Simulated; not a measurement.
This trial cell of Be₇Te was written down by chemical analogy (P3, No. 143). Its size is a guess.

```cif
data_structure
_symmetry_space_group_name_H-M 'P3'
_symmetry_Int_Tables_number 143
_cell_length_a 3.9600
_cell_length_b 3.9600
_cell_length_c 6.7000
_cell_angle_alpha 90.000
_cell_angle_beta 90.000
_cell_angle_gamma 120.000
_cell_volume 90.99
loop_
_atom_site_label
_atom_site_type_symbol
_atom_site_symmetry_multiplicity
_atom_site_Wyckoff_symbol
_atom_site_fract_x
_atom_site_fract_y
_atom_site_fract_z
_atom_site_occupancy
Be1 Be 3 d 0.33330 0.33330 0.26700 1
Be2 Be 1 b 0.33333 0.66667 0.52800 1
Be3 Be 3 d 0.00000 0.33330 0.00000 1
Te1 Te 1 a 0.00000 0.00000 0.65000 1
```

Computed with DFT PBE, scalar-relativistic, plane waves, PAW. Cutoff 420 eV, Gaussian smearing, Γ-centred meshes. Cell and atoms relax first on a coarse mesh, the cell is then made exact in the group found at 0.06 to 0.08 Å, and last on a converged mesh; the steps can't lower the symmetry of their start. No spin polarisation.

A guess keeps its type if space group and coordination stay and the shape of the cell changes little (axis ratios within about 15 %, angles within 6°); the volume may change.

Q: Does it keep its structure type, or change into something else?

A: It keeps its type. The symmetry stays P3 (No. 143). The volume per atom grows by 1.5 %, from 11.4 to 11.5 Å³. The shortest distance goes from 2.19 Å (Be–Be) to 2.21 Å (Be–Be). The ratio c/a of the conventional cell changes by a factor of 1.11. Counting neighbours within 15 % of an atom's shortest distance, the start has Be 6/9/10, Te 6 and the end Be 6/9/10, Te 6.

Formation energies are uncorrected and refer to the elements' standard structures at the same level.

Q: At what energy does it end?

A: +0.20 eV/atom. A positive value: parting into the elements would lower its energy.

The last run used a 12×12×4 mesh (in the run's order of axes) for its 8-atom cell and Gaussian smearing of 0.10 eV. These runs have no spin–orbit coupling, which can matter for Te. The reference form of Te is held partly by dispersion forces, which this level lacks. A structure relaxed within its symmetry needn't be a true minimum. Another cell of the same search, in P-3, lies 134 meV/atom lower, so this cell isn't the stable form at this level.

In counts of neighbours, a slash parts the counts of unlike sites.

Timing: 3 of the runs behind this (PBE cell relaxation; inputs of 8 to 16 atoms) took 17 s to 2.7 min of wall time each, on one thread of Intel Xeon at 2.7 GHz. Launch command: `dft run input.yaml --threads 1 --pin off --max-ram 2560MiB --backend cpu --events-out ev --progress --plain --runs-dir out`. The hosts were shared with other jobs. The program was a development build.
